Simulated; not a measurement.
SiO₂ (1T monolayer), relaxed with r2SCAN: 8 runs, each a construction of maximally localised Wannier functions. In-plane lattice: a = 2.672 Å, b = 2.672 Å, γ = 120.0°; thickness between the outer nuclei 1.81 Å. Around Si lie 6 O at 1.79 Å; around O lie 3 Si at 1.79 Å. Computed, not measured; no magnetism was allowed, and whether the structure is a known phase isn't checked.

```xyz
3
Lattice="2.6721 0.0000 0.0000 -1.3360 2.3141 0.0000 0.0000 0.0000 27.8288" Properties=species:S:1:pos:R:3 pbc="T T F"
Si    0.0000    0.0000    9.0000
O     0.0000    1.5427    9.9026
O     1.3360    0.7714    8.0974
```
Periodic in the plane only; c spans the vacuum.

Windows count from the top of the filled bands; a dash means that no such window was set (without an outer window there is no disentanglement). Rows marked drawn have settings drawn at random (some not listed).

| functional | SCF mesh | trial orbitals | functions | mesh | window (eV) | frozen (eV) | settings | Ω total (Å²) | Ω invariant (Å²) | largest spread (Å²) | least projectability | interpolation miss of the model's filled bands (eV, to the nearest computed level) |
| --- | --- | --- | --- | --- | --- | --- | --- | --- | --- | --- | --- | --- |
| PBE | 9×9×1 | O s, O p | 8 | 9×9×1 | – | – | chosen | 4.72 | 4.01 | 0.59 | 0.82 | 0.002 |
| PBE | 9×9×1 | O s, O p | 8 | 6×6×1 | – | – | chosen | 4.65 | 3.94 | 0.58 | 0.82 | 0.014 |
| PBE | 9×9×1 | O s, O p | 8 | 12×12×1 | – | – | chosen | 4.75 | 4.04 | 0.59 | 0.82 | 0.000 |
| PBE | 9×9×1 | O p | 6 | 9×9×1 | – | – | chosen | 5.06 | 5.02 | 0.88 | 0.67 | 0.002 |
| r2SCAN | 9×9×1 | O s, O p | 8 | 9×9×1 | – | – | chosen | 4.61 | 3.91 | 0.58 | 0.84 | 0.001 |
| r2SCAN | 9×9×1 | O p | 6 | 9×9×1 | – | – | chosen | 4.91 | 4.88 | 0.85 | 0.69 | 0.001 |
| PBE | 9×9×1 | O s, O p (plain search) | 8 | 9×9×1 | – | – | drawn | 4.72 | 4.01 | 0.59 | 0.82 | 0.002 |
| PBE | 9×9×1 | O p, O s | 8 | 9×9×1 | – | – | drawn | 4.72 | 4.01 | 0.59 | 0.82 | 0.002 |

For O s, O p with PBE the spread goes 4.65 Å² (6×6×1), 4.72 Å² (9×9×1), 4.75 Å² (12×12×1): finite differences on a coarse mesh understate it.

The PAW potentials are those of the set soft_1; totals can't be set beside those of other sets.

Run times: 8 timed runs behind this (inputs of 3 atoms) needed 2.4 to 8.2 s of wall time each (median 3.2 s), on 4 threads of Arm Neoverse V1. Launch command: `dft run input.yaml --threads 4 --pin off --max-ram 5529MiB --backend cpu --events-out ev --progress --plain --runs-dir out`. The hosts were shared, so the times are rough. The program was a development build.
